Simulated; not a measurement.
An input (plane waves, PAW) for rocksalt-structured YTe that has something wrong with it:

```yaml
crystal:
  lattice:
    - [0.0, 3.0838505176, 3.0838505176]
    - [3.0838505176, 0.0, 3.0838505176]
    - [3.0838505176, 3.0838505176, 0.0]
  atoms:
    - { symbol: "Y", position: [0.5, 0.5, 0.5] }
    - { symbol: Te, position: [0.0, 0.0, 0.0] }
basis:
  ecutwfc: 420
  ecutrho_ratio: 4
kpoints:
  mp_grid: { grid: [10, 10, 10] }
hamiltonian:
  xc: pbe
scf:
  occupations: { method: fixed }
  max_iter: 80
output:
  forces: true
  stress: true
```

Launched as:
```sh
dft run input.yaml --threads 2 --pin off --max-ram 2662MiB --backend cpu --events-out ev --progress --plain --runs-dir out
```

Task: What is wrong with it?

Result: Fixed occupations whatever the gap. Against the sound input: scf.occupations: {"method": "gaussian", "width": 0.05} → {"method": "fixed"} (the cap on iterations is only a precaution).

What the program printed:

```
Error: inconsistent input (scf.occupations.method, magnetization): a σ = 0 step fill (method: fixed, or a smearing width below the step floor) cannot realise an odd electron count (27) without a locked total moment — the per-k integer fill puts the same N_el/2 bands in each spin channel; set magnetization.spin_polarized: true with magnetization.spin_locking.lock_magnetization: hard and an odd magnetization.initial_magnetization (the unpaired electron then fills one channel), or use a smearing method with a finite width, such as fermi_dirac
```

The input was refused before any iteration. It ran for 0.04 s on 2 threads of Arm Neoverse V2, on a shared host, peak memory 0.077 GiB. The run before the change (PBE, 420 eV, 10×10×10 mesh) gave:

| run | P (GPa) | gap on the mesh (eV) | cell moment (μB) | largest force component (eV/Å) |
| --- | --- | --- | --- | --- |
| sound | 0.0 | metal | – | 0.000 |

The start was a prototype's sites filled with these elements; the Crystallography Open Database holds the compound in this structure.

Of that run: The cell is a metal with an odd number of electrons, and spin polarisation wasn't tried.
